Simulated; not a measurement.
## Structure optimisation: manganese, bcc

All numbers below come from an electronic-structure code, DFT, PBE, plane waves (420 eV) with PAW, scalar-relativistic.

k-point mesh 15×15×15, Fermi-Dirac smearing 0.05 eV, starting moments 3.00 μB. Cell and atoms relax.

Starting structure:

```yaml
crystal:
  lattice:
    - [-1.4321439648, 1.4321439648, 1.4321439648]
    - [1.4321439648, -1.4321439648, 1.4321439648]
    - [1.4321439648, 1.4321439648, -1.4321439648]
  atoms:
    - { symbol: Mn, position: [0.0, 0.0, 0.0], spin: 3.0 }
hamiltonian:
  xc: pbe
  pseudopotentials:
    kind: paw
    paw:
      Mn: "pseudopotentials/Mn.paw"
basis:
  ecutwfc: 420
  fft_grid_basis: typed
kpoints:
  mp_grid: { grid: [15, 15, 15], shift: [0, 0, 0] }
magnetization:
  spin_polarized: true
scf:
  occupations: { method: fermi_dirac, width: 0.05 }
relax:
  max_steps: 60
  f_tol: 0.01
  cell: {}
```

**Question.** The pressure at the start is -15.6 GPa. By how much does the volume change?

**Answer.** From 11.75 to 10.92 Å³ per atom, -7.1 %. The final cell has a = 2.795 Å.

**Question.** How much energy does the relaxation gain?

**Answer.** 44.1 meV per atom.

**Question.** Which magnetic state does it end in?

**Answer.** ferromagnetic, net 0.81 μB per atom; moments -0.80 μB.

The PBE relaxation behind this needed 27 s of wall time on one thread of Intel Xeon Platinum 8259CL (Skylake/Cascade Lake). Launch command: `dft run input.yaml --threads 1 --pin off --max-ram 3584MiB --backend cpu --events-out ev --progress --plain --runs-dir out`. The host was shared, so the time is rough. The program was a development build.
